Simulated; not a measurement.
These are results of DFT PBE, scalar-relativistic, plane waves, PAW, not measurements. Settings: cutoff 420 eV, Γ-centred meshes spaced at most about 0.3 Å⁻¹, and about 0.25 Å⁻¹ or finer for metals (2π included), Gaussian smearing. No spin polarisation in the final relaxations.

All energies are static (0 K, no zero-point motion).

Two relaxed structures of Li₃Pb:

A. Space group R-3c (No. 167), trigonal, a = 8.027 Å, c = 8.200 Å. Li is surrounded by 4 Li at 2.73–2.84 Å, 4 Pb at 3.00–3.04 Å and 4 Li at 3.22 Å; around Pb lie 12 Li at 3.00–3.04 Å.

B. Space group Pm-3n (No. 223), cubic, a = 5.371 Å. Li is surrounded by 2 Li at 2.69 Å, 4 Pb at 3.00 Å and 8 Li at 3.29 Å; Pb is surrounded by 12 Li at 3.00 Å.

**Question.** Which is lower in energy, and by how much?

**Answer.** A is lower, by 12 meV/atom. A has space group R-3c (No. 167), 19.1 Å³/atom and no gap on its mesh; B has the A15 type, space group Pm-3n (No. 223), 19.4 Å³/atom and no gap. Counting all near atoms (those within 1.25 times the shortest distance at each site; a plus sign parts nearer from farther groups), A has Li 12, Pb 12 and B has Li 2+12, Pb 12. Both come from invented guesses. The part of the Crystallography Open Database at hand lists Li3Pb in space group No. 225, which no cell shown has.

The k mesh leaves some 4 meV/atom of noise in the energy of each metallic cell. These runs have no spin–orbit coupling, which can matter for Pb. Cells relaxed within their symmetry can be saddle points. The R-3c cell of Li3Pb came from shaking the Pm-3n one.

Time and hardware: of two of the runs behind this (PBE cell relaxation; inputs of 8 atoms), the shorter needed 7.5 s of wall time and the longer 8.7 s, on 4 threads of Arm Neoverse V1. Launch command: `dft run input.yaml --threads 4 --pin off --max-ram 8192MiB --backend cpu --events-out ev --progress --plain --runs-dir out`. The hosts were shared, so the times are rough. The program was a development build.
